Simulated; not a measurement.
## How settings move the G0W0 gap of SiGe (ordering on diamond)

An ordered 4-atom cell of SiGe on the diamond lattice (R-3m), relaxed with r2SCAN; one-shot G0W0 without spin-orbit coupling. Spin-unpolarised throughout. Whether this structure exists isn't addressed.

```
Si Ge
1.0
     1.96272    1.13318    6.41060
    -1.96272    1.13318    6.41060
     0.00000   -2.26635    6.41060
Si Ge
2 2
Direct
  0.18612 0.18612 0.18612
  0.81388 0.81388 0.81388
  0.68898 0.68898 0.68898
  0.31102 0.31102 0.31102
```

Gaps are read over the mesh points alone. G0W0 values are finite-basis, finite-mesh values.

| start | potentials | frequency model | mesh | empty bands | screening cutoff (eV) | Kohn-Sham gap (eV) | G0W0 gap (eV) | rough cost |
| --- | --- | --- | --- | --- | --- | --- | --- | --- |
| PBE | PAW | contour deformation | 4×4×4 | 138 | 80 | 0.50 | 0.87 | 2.2 core-minutes |
| PBE | PAW | contour deformation | 4×4×4 | 591 | 210 | 0.50 | 1.02 | 30 core-minutes |
| HSE06 | PAW | contour deformation | 4×4×4 | 321 | 140 | 1.14 | 1.23 | 18 core-minutes |
| r2SCAN | PAW | contour deformation | 4×4×4 | 321 | 140 | 0.77 | 1.08 | 11 core-minutes |
| PBE | PAW | Godby-Needs pole | 4×4×4 | 321 | 140 | 0.50 | 0.92 | 9 core-minutes |
| PBE | PAW | contour deformation | 6×6×6 | 138 | 80 | 0.51 | 0.87 | 18 core-minutes |

The quasiparticle gap on this mesh is 1.02 eV (Γ to F), against 0.50 eV from PBE: +0.52 eV. Renormalisation factors Z lie between 0.72 and 0.77.

Raising bands and cutoff together moves the gap by +0.15 eV (80 to 210 eV); the last step is still large, so the basis limit isn't reached. A 6×6×6 mesh in place of 4×4×4 changes the opening over PBE by -0.01 eV (the gap on the mesh by 0.00 eV). On these meshes the dielectric constant comes out too large, which adds an error that these runs don't bound. r2SCAN runs take a wave cutoff of 500 eV.

Hardware used for the timed runs behind this: 2 threads of Arm Neoverse V1. The hosts were shared with other jobs. The program was a development build.
